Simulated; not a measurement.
**CrN: strain and displacement**

```yaml
crystal:
  lattice:
    - [0.00000, 2.07311, 2.07311]
    - [2.07311, 0.00000, 2.07311]
    - [2.07311, 2.07311, 0.00000]
  atoms:
    - { symbol: Cr, position: [0.00000, 0.00000, 0.00000] }
    - { symbol: N, position: [0.50000, 0.50000, 0.50000] }
```

Atoms are numbered in the order listed.

The cell was built from the rocksalt type and relaxed in the same program, and has space group Fm-3m; it needn't be a known or the stable phase.

The magnetic state is the one reached from the start moments; no search over orders was made, so it needn't be the ground state.

Theory: DFT, PBE, all-electron LAPW, scalar-relativistic.

Sampling and basis: a Γ-centred 13×13×13 k mesh, Fermi–Dirac smearing of 0.08 eV, basis error target 1 meV/atom, spin-polarised from start moments Cr1 3 μB.

The unchanged cell is at 0.24 GPa, so energy changes include a term −P ΔV where the volume moves.

In a metal, stresses and small energies carry noise from the k mesh.

x, y and z are the Cartesian axes of the cell as listed; fractional coordinates follow a strain, and an engineering shear is twice the off-diagonal strain component.

Task: With this change (equal xy, yz and zx engineering shear strains of +1 %), what becomes of the energy and stress and moment?

Result: Energy change under 1 meV/atom; stress change (xx, yy, zz, yz, xz, xy) -0.07, -0.07, -0.07, -1.00, -1.00, -1.00 GPa, compression positive; moment 2.48 → 2.48 μB.

Task: With this change (x and y strained by -4 %, z held), what becomes of the energy and stress and moment?

Result: Energy change +49 meV/atom; stress change (xx, yy, zz, yz, xz, xy) 24.20, 24.20, 8.83, 0.00, 0.00, 0.00 GPa, compression positive; moment 2.48 → 1.99 μB.

Task: With this change (atom 1 (Cr) moved by (0.0000, 0.0000, 0.0800) Å), what becomes of the energy and stress and forces and moment?

Result: Energy change +3 meV/atom; stress change (xx, yy, zz, yz, xz, xy) -0.06, -0.06, 2.49, 0.00, 0.00, 0.00 GPa, compression positive; change of the force on Cr1 (0.000, 0.000, -0.190) eV/Å; moment 2.48 → 2.47 μB.

Task: What force constant does this one finite step give for Cr1 along its displacement (all its periodic images move with it)?

Result: k = −ΔF·u/|u|² = 2.37 eV/Å², so the force pulls the atom back.

Time and hardware: 4 timed runs behind this (inputs of 2 atoms) needed 33 to 49 s of wall time each, on one thread (processor not recorded). The program was a development build.
